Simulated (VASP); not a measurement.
# Si2HC2 in VASP: a series of runs

Aim: see how the results for Si2HC2 move with the level of theory and the settings. Levels: LDA, PBEsol. Tasks: single point.

All numbers are computed with VASP 6.6.1; they aren't measurements. Logs are shortened: lines on timing, memory, paths and dates and some standing lists are left out, and cuts for length are marked.

## (1) Starting point

The cell holds a slab with vacuum, 10 atoms: a = 3.080 Å, b = 3.080 Å, c = 23.790 Å, α = 90.00°, β = 90.00°, γ = 120.00°.

## (2) Single point, LDA

File INCAR:

```
PREC = Accurate
ENCUT = 450
EDIFF = 1E-6
ISMEAR = 0
SIGMA = 0.05
LREAL = F
LASPH = T
NELM = 80
ALGO = Normal
ISIF = 2
LWAVE = F
LCHARG = F
GGA = CA
```

File KPOINTS:

```
Automatic mesh
0
Gamma
  8 8 1
```

File POSCAR:

```
Si2HC2
1.0
    3.0800000000      0.0000000000      0.0000000000
   -1.5400000000      2.6673580000      0.0000000000
    0.0000000000      0.0000000000     23.7900000000
C Si H
4 4 2
Direct
    0.0000000000      0.0000000000      0.3222440000
    0.3333330000      0.6666670000      0.4256450000
    0.6666670000      0.3333330000      0.5311100000
    0.3333330000      0.6666670000      0.6360420000
    0.3333330000      0.6666670000      0.3467140000
    0.6666670000      0.3333330000      0.4519150000
    0.3333330000      0.6666670000      0.5570630000
    0.0000000000      0.0000000000      0.6616090000
    0.0000000000      0.0000000000      0.7383000298
    0.0000000000      0.0000000000      0.2755510000
```

Potentials or basis: VASP PAW LDA potentials, release 64 (C, Si, H).

Run with:

```
> cat potpaw_LDA.64/C/POTCAR potpaw_LDA.64/Si/POTCAR potpaw_LDA.64/H/POTCAR > POTCAR
> mpirun -np 1 vasp_std > vasp.out
```

OUTCAR:

```text
PREC = Accurate
   ENCUT = 450
   EDIFF = 1E-6
   ISMEAR = 0
   LREAL = F
   LASPH = T
   NELM = 80
   ISIF = 2
   GGA = CA

 ion  position               nearest neighbor table
   1  0.000  0.000  0.322-  10 1.11   5 1.87   5 1.87   5 1.87
   2  0.333  0.667  0.426-   5 1.88   6 1.88   6 1.88   6 1.88
   3  0.667  0.333  0.531-   7 1.88   7 1.88   7 1.88   6 1.88
   4  0.333  0.667  0.636-   7 1.88   8 1.88   8 1.88   8 1.88
   5  0.333  0.667  0.347-   1 1.87   1 1.87   1 1.87   2 1.88   6 3.07   6 3.07   6 3.07
   6  0.667  0.333  0.452-   3 1.88   2 1.88   2 1.88   2 1.88   7 3.07   7 3.07   7 3.07   5 3.07
                             5 3.07   5 3.07
   7  0.333  0.667  0.557-   4 1.88   3 1.88   3 1.88   3 1.88   8 3.06   8 3.06   8 3.06   6 3.07
                             6 3.07   6 3.07
   8  0.000  0.000  0.662-   9 1.82   4 1.88   4 1.88   4 1.88   7 3.06   7 3.06   7 3.06
   9  0.000  0.000  0.738-   8 1.82
  10  0.000  0.000  0.276-   1 1.11

  LATTYP: Found a hexagonal cell.
 ALAT       =     3.0800000000
 C/A-ratio  =     7.7240259740

  Lattice vectors:

 A1 = (   3.0800000000,   0.0000000000,   0.0000000000)
 A2 = (  -1.5400000000,   2.6673580000,   0.0000000000)
 A3 = (   0.0000000000,   0.0000000000,  23.7900000000)

Analysis of symmetry for initial positions (statically):
=====================================================================
 Subroutine PRICEL returns:
 Original cell was already a primitive cell.

 Routine SETGRP: Setting up the symmetry group for a
 hexagonal supercell.

 Subroutine GETGRP returns: Found  6 space group operations
 (whereof  6 operations were pure point group operations)
 out of a pool of 24 trial point group operations.

The static configuration has the point symmetry C_3v.

Analysis of symmetry for dynamics (positions and initial velocities):
=====================================================================
 Subroutine PRICEL returns:
 Original cell was already a primitive cell.

 Routine SETGRP: Setting up the symmetry group for a
 hexagonal supercell.

 Subroutine GETGRP returns: Found  6 space group operations
 (whereof  6 operations were pure point group operations)
 out of a pool of 24 trial point group operations.

The dynamic configuration has the point symmetry C_3v.

 Subroutine INISYM returns: Found  6 space group operations
 (whereof  6 operations are pure point group operations),
 and found     1 'primitive' translations

----------------------------------------------------------------------------------------

                                     Primitive cell

  volume of cell :     195.4459

  direct lattice vectors                    reciprocal lattice vectors
     3.080000000  0.000000000  0.000000000     0.324675325  0.187451403  0.000000000
    -1.540000000  2.667358000  0.000000000     0.000000000  0.374902806  0.000000000
     0.000000000  0.000000000 23.790000000     0.000000000  0.000000000  0.042034468

  length of vectors
     3.080000000  3.079999789 23.790000000     0.374902781  0.374902806  0.042034468

  position of ions in fractional coordinates (direct lattice)
     0.000000000  0.000000000  0.322244000
     0.333333000  0.666667000  0.425645000
     0.666667000  0.333333000  0.531110000
     0.333333000  0.666667000  0.636042000
     0.333333000  0.666667000  0.346714000
     0.666667000  0.333333000  0.451915000
     0.333333000  0.666667000  0.557063000
     0.000000000  0.000000000  0.661609000
     0.000000000  0.000000000  0.738300030
     0.000000000  0.000000000  0.275551000

  ion indices of the primitive-cell ions
   primitive index   ion index
                 1           1
                 2           2
                 3           3
                 4           4
                 5           5
                 6           6
                 7           7
                 8           8
                 9           9
                10          10

----------------------------------------------------------------------------------------

 KPOINTS: Automatic mesh

Automatic generation of k-mesh.
 Grid dimensions read from file:
 generate k-points for:    8    8    1

 Generating k-lattice:

  Cartesian coordinates                     Fractional coordinates (reciprocal lattice)
     0.040584416  0.023431425  0.000000000     0.125000000 -0.000000000  0.000000000
     0.000000000  0.046862851  0.000000000     0.000000000  0.125000000  0.000000000
     0.000000000  0.000000000  0.042034468     0.000000000  0.000000000  1.000000000

  Length of vectors
     0.046862848  0.046862851  0.042034468

  Shift w.r.t. Gamma in fractional coordinates (k-lattice)
     0.000000000  0.000000000  0.000000000

 Subroutine IBZKPT returns following result:
 ===========================================

 Found     10 irreducible k-points:

 Following reciprocal coordinates:
            Coordinates               Weight
  0.000000  0.000000  0.000000      1.000000
  0.125000  0.000000  0.000000      6.000000
  0.250000  0.000000  0.000000      6.000000
  0.375000  0.000000  0.000000      6.000000
  0.500000  0.000000  0.000000      3.000000
  0.125000  0.125000  0.000000      6.000000
  0.250000  0.125000  0.000000     12.000000
  0.375000  0.125000  0.000000     12.000000
  0.250000  0.250000  0.000000      6.000000
  0.375000  0.250000  0.000000      6.000000
   k-points           NKPTS =     10   k-points in BZ     NKDIM =     10   number of bands    NBANDS=     23
   number of dos      NEDOS =    301   number of ions     NIONS =     10
   total plane-waves  NPLWV =  96768
   dimension x,y,z NGX =    24 NGY =   24 NGZ =  168
   dimension x,y,z NGXF=    48 NGYF=   48 NGZF=  336
   ions per type =               4   4   2
   NGX,Y,Z   is equivalent  to a cutoff of  12.95, 12.95, 11.74 a.u.
   NGXF,Y,Z  is equivalent  to a cutoff of  25.91, 25.91, 23.48 a.u.
 SYSTEM =  unknown system
   PREC   = accura    normal or accurate (medium, high low for compatibility)
   ISTART =      0    job   : 0-new  1-cont  2-samecut
   ICHARG =      2    charge: 1-file 2-atom 10-const
   ISPIN  =      1    spin polarized calculation?
   LNONCOLLINEAR =      F non collinear calculations
   LSORBIT =      F    spin-orbit coupling
   LASPH  =      T    aspherical Exc in radial PAW
   ENCUT  =  450.0 eV  33.07 Ry    5.75 a.u.   5.33  5.33 41.15*2*pi/ulx,y,z
   NELM   =     80;   NELMIN=  2; NELMDL= -5     # of ELM steps
   EDIFF  = 0.1E-05   stopping-criterion for ELM
   LREAL  =      F    real-space projection
   EDIFFG = 0.1E-04   stopping-criterion for IOM
   NSW    =      0    number of steps for IOM
   IBRION =     -1    ionic relax: 0-MD 1-quasi-New 2-CG
   NFREE  =      0    steps in history (QN), initial steepest desc. (CG)
   ISIF   =      2    stress and relaxation
   ISYM   =      2    0-nonsym 1-usesym 2-fastsym
   POTIM  = 0.5000    time-step for ionic-motion
   TEBEG  =    0.0;   TEEND  =   0.0 temperature during run
   PSTRESS=    0.0 pullay stress
   NELECT =      34.0000    total number of electrons
   NUPDOWN=      -1.0000    fix difference up-down
   EMIN   =  10.00;   EMAX   =-10.00  energy-range for DOS
   EFERMI =   0.00;   METHOD = LEGACY
   ISMEAR =     0;   SIGMA  =   0.05  broadening in eV -4-tet -1-fermi 0-gaus
   EFERMI_NEDOS =   21; number of points for ismear=-14 and -15
   IALGO  =     38    algorithm
   IMIX   =      4    mixing-type and parameters
     AMIX     =   0.40;   BMIX     =  1.00
     AMIX_MAG =   1.60;   BMIX_MAG =  1.00
  volume/ion in A,a.u.               =      19.54       131.89
  Fermi-wavevector in a.u.,A,eV,Ry     =   0.913887  1.726995 11.363433  0.835189
  Thomas-Fermi vector in A             =   2.038450
   LORBIT       =      0    0 simple, 1 ext, 2 COOP (PROOUT), +10 PAW based schemes
   GGA     = CA    functional components
   LHFCALC =     F    Hartree Fock is set to
   AEXX    =    0.0000 exact exchange contribution
   IVDW    =     0    specifies the selected vdW correction
   LEPSILON=     F    determine dielectric tensor
   LRPA    =     F    only Hartree local field effects (RPA)
 non-spin polarized calculation
 Gauss-broadening in eV      SIGMA  =   0.05
  energy-cutoff  :      450.00
  volume of cell :      195.45
 maximum number of plane-waves:      4283
 NGX is ok and might be reduce to    24
   NGX = 11   NGY = 11   NGZ = 83

 number of electron      34.0000001 magnetization

 Free energy of the ion-electron system (eV)
  ---------------------------------------------------
  ext. energy  EPLUGINS =         0.00000000
  ---------------------------------------------------
  free energy    TOTEN  =       -72.85360092 eV

  energy without entropy =      -72.85360092  energy(sigma->0) =      -72.85360092

 E-fermi :   0.5922     XC(G=0):  -6.0060

 val. band max:        0.3464076032   @ k =   0.0000   0.0000   0.0000
 cond. band min:       2.8437010540   @ k =   0.5000   0.0000   0.0000
 fundamental gap:      2.4972934508
 Fermi energy:         0.5922080592

 k-point     1 :       0.0000    0.0000    0.0000
  band No.  band energies     occupation
      1     -14.7679      2.00000
      2     -14.1086      2.00000
      3     -13.0904      2.00000
      4     -11.9131      2.00000
      5      -7.7128      2.00000
      6      -6.1579      2.00000
[... 15 lines left out ...]
     22       6.1751      0.00000
     23       6.4555      0.00000

 k-point     2 :       0.1250    0.0000    0.0000
  band No.  band energies     occupation
      1     -14.4984      2.00000
      2     -13.8451      2.00000
      3     -12.8398      2.00000
      4     -11.6770      2.00000
      5      -7.4858      2.00000
      6      -5.9779      2.00000
[... 15 lines left out ...]
     22       6.4417      0.00000
     23       6.6804      0.00000

 k-point     3 :       0.2500    0.0000    0.0000
  band No.  band energies     occupation
      1     -13.7073      2.00000
      2     -13.0758      2.00000
      3     -12.1190      2.00000
      4     -11.0135      2.00000
      5      -6.8931      2.00000
      6      -5.6961      2.00000
[... 15 lines left out ...]
     22       6.0493      0.00000
     23       6.4414      0.00000

 k-point     4 :       0.3750    0.0000    0.0000
  band No.  band energies     occupation
      1     -12.4766      2.00000
      2     -11.9060      2.00000
      3     -11.1022      2.00000
      4     -10.2057      2.00000
      5      -7.1119      2.00000
      6      -6.6693      2.00000
[... 15 lines left out ...]
     22       5.6308      0.00000
     23       6.1579      0.00000

 k-point     5 :       0.5000    0.0000    0.0000
  band No.  band energies     occupation
      1     -11.3905      2.00000
      2     -11.0249      2.00000
      3     -10.6153      2.00000
      4     -10.1685      2.00000
      5      -7.8188      2.00000
      6      -7.5493      2.00000
[... 15 lines left out ...]
     22       5.4861      0.00000
     23       5.8515      0.00000

 k-point     6 :       0.1250    0.1250    0.0000
  band No.  band energies     occupation
      1     -13.9676      2.00000
      2     -13.3280      2.00000
      3     -12.3528      2.00000
      4     -11.2249      2.00000
      5      -7.0677      2.00000
      6      -5.7065      2.00000
[... 15 lines left out ...]
     22       6.2947      0.00000
     23       6.6040      0.00000

 k-point     7 :       0.2500    0.1250    0.0000
  band No.  band energies     occupation
      1     -12.9478      2.00000
      2     -12.3468      2.00000
      3     -11.4607      2.00000
      4     -10.4477      2.00000
      5      -6.5674      2.00000
      6      -6.0696      2.00000
[... 15 lines left out ...]
     22       6.0560      0.00000
     23       6.3527      0.00000

 k-point     8 :       0.3750    0.1250    0.0000
  band No.  band energies     occupation
      1     -11.6250      2.00000
      2     -11.1530      2.00000
      3     -10.5810      2.00000
      4     -10.0004      2.00000
      5      -7.4937      2.00000
      6      -7.1206      2.00000
[... 15 lines left out ...]
     22       6.1028      0.00000
     23       6.5965      0.00000

 k-point     9 :       0.2500    0.2500    0.0000
  band No.  band energies     occupation
      1     -11.7845      2.00000
      2     -11.2736      2.00000
      3     -10.5917      2.00000
      4      -9.8885      2.00000
      5      -6.8277      2.00000
      6      -6.5673      2.00000
[... 15 lines left out ...]
     22       6.8680      0.00000
     23       7.2387      0.00000

 k-point    10 :       0.3750    0.2500    0.0000
  band No.  band energies     occupation
      1     -10.7421      2.00000
      2     -10.5268      2.00000
      3     -10.2203      2.00000
      4     -10.0376      2.00000
      5      -7.1538      2.00000
      6      -7.0682      2.00000
[... 15 lines left out ...]
     22       6.5579      0.00000
     23       7.3469      0.00000

------------------------ aborting loop because EDIFF is reached ----------------------------------------

  FORCE on cell =-STRESS in cart. coord.  units (eV):
  Direction    XX          YY          ZZ          XY          YZ          ZX
  --------------------------------------------------------------------------------------
  -------------------------------------------------------------------------------------
  Total       -1.7221100     -1.7221097     -5.0270065      0.0000000     -0.0000000      0.0000000
  in kB      -14.1170845    -14.1170819    -41.2091411      0.0000000     -0.0000000      0.0000000
  external PRESSURE =     -23.1477692 kB  Pullay stress =       0.0000000 kB

 VOLUME and BASIS-vectors are now :
 -----------------------------------------------------------------------------
  energy-cutoff  :      450.00
  volume of cell :      195.45
      direct lattice vectors                 reciprocal lattice vectors
     3.080000000  0.000000000  0.000000000     0.324675325  0.187451403  0.000000000
    -1.540000000  2.667358000  0.000000000     0.000000000  0.374902806  0.000000000
     0.000000000  0.000000000 23.790000000     0.000000000  0.000000000  0.042034468

 POSITION                                       TOTAL-FORCE (eV/Angst)
 -----------------------------------------------------------------------------------
      0.00000      0.00000      7.66618         0.000000      0.000000      0.012806
     -0.00000      1.77824     10.12609        -0.000000     -0.000000      0.018755
      1.54000      0.88912     12.63511        -0.000000     -0.000000      0.021648
     -0.00000      1.77824     15.13144         0.000000     -0.000000      0.158036
     -0.00000      1.77824      8.24833         0.000000     -0.000000     -0.022536
      1.54000      0.88912     10.75106         0.000000      0.000000     -0.017139
     -0.00000      1.77824     13.25253         0.000000      0.000000     -0.045090
      0.00000      0.00000     15.73968         0.000000      0.000000      2.520016
      0.00000      0.00000     17.56416         0.000000     -0.000000     -2.647446
      0.00000      0.00000      6.55536         0.000000      0.000000      0.000951
 -----------------------------------------------------------------------------------
    total drift:                                0.000482     -0.000279      0.000073

  FREE ENERGIE OF THE ION-ELECTRON SYSTEM (eV)
  ---------------------------------------------------
  free  energy   TOTEN  =       -72.8536009237 eV

  energy  without entropy=      -72.8536009237  energy(sigma->0) =      -72.85360092
```

Wall time 34 s (1 thread of Intel Xeon 6975P-C (Granite Rapids), shared host); peak memory 0.23 GiB.

What came out:

| Property | Result |
| --- | --- |
| Free energy | -72.8536 eV |
| Largest force | 2.647 eV/Å |
| Band gap on the k mesh | 2.50 eV, indirect (least direct gap 3.60 eV) |

Forces on the atoms (eV/Å):
```
C    0.000  0.000  0.013
C    0.000  0.000  0.019
C    0.000  0.000  0.022
C    0.000  0.000  0.158
Si   0.000  0.000 -0.023
Si   0.000  0.000 -0.017
Si   0.000  0.000 -0.045
Si   0.000  0.000  2.520
H    0.000  0.000 -2.647
H    0.000  0.000  0.001
```

Caveat: the cutoff is under 1.25 times the usual one of these potentials, so pressure, stress and relaxed cells hold a basis-set (Pulay) error.

## (3) Single point, PBEsol

File INCAR:

```
ALGO = Normal
EDIFF = 1E-6
ENCUT = 450
GGA = PS
ISIF = 2
ISMEAR = 0
LASPH = True
LCHARG = False
LREAL = False
LWAVE = False
NELM = 100
PREC = Accurate
SIGMA = 0.05
```

File KPOINTS:

```
k-points
0
Gamma
  8 8 1
```

File POSCAR:

```
Si2HC2
1.0
    3.0800000000      0.0000000000      0.0000000000
   -1.5400000000      2.6673580000      0.0000000000
    0.0000000000      0.0000000000     23.7900000000
C Si H
4 4 2
Direct
    1.0000000000      1.0000000000      0.3207920000
    0.3333330000      0.6666670000      0.4250820000
    0.6666670000      0.3333330000      0.5313270000
    0.3333330000      0.6666670000      0.6370710000
    0.3333330000      0.6666670000      0.3457160000
    0.6666670000      0.3333330000      0.4517000000
    0.3333330000      0.6666670000      0.5576380000
    0.0000000000      0.0000000000      0.6629990000
    0.0000000000      0.0000000000      0.7321948256
    0.0000000000      0.0000000000      0.2741110000
```

Potentials or basis: VASP PAW PBE potentials, release 64 (C, Si, H).

Run with:

```
> cat potpaw_PBE.64/C/POTCAR potpaw_PBE.64/Si/POTCAR potpaw_PBE.64/H/POTCAR > POTCAR
> mpirun -np 1 vasp_std > vasp.out
```

It took 35 s on 1 thread of Intel Xeon 6975P-C (Granite Rapids), shared host; peak memory 0.3 GiB.

Results (log left out):

```yaml
Free_energy: -70.0807 eV
Largest_force: 1.662 eV/Å
Band_gap_on_the_k_mesh: 2.42 eV, indirect (least direct gap 3.67 eV)
```

Forces on the atoms (eV/Å):
```
C    0.000  0.000 -0.002
C    0.000  0.000  0.003
C    0.000  0.000  0.007
C    0.000  0.000  0.064
Si   0.000  0.000 -0.004
Si   0.000  0.000 -0.005
Si   0.000  0.000 -0.013
Si   0.000  0.000  1.607
H    0.000  0.000 -1.662
H    0.000  0.000  0.005
```

Levels at points of the mesh, in eV from the valence-band top:
```
           k point  band 13  band 14  band 15  band 16  band 17  band 18  band 19  band 20  band 21  band 22
(0.00, 0.00, 0.00)    -0.64    -0.32    -0.32     0.00     0.00     3.71     4.93     5.21     5.55     5.64
(0.50, 0.00, 0.00)    -2.52    -2.39    -1.83    -1.59    -1.24     2.42     2.54     4.22     4.91     5.22
```

Caveat: the cutoff is under 1.25 times the usual one of these potentials, so pressure, stress and relaxed cells hold a basis-set (Pulay) error; the PAW data sets were made with another functional, which shifts forces and pressure a little.

(Continued in part 2 of 2.)
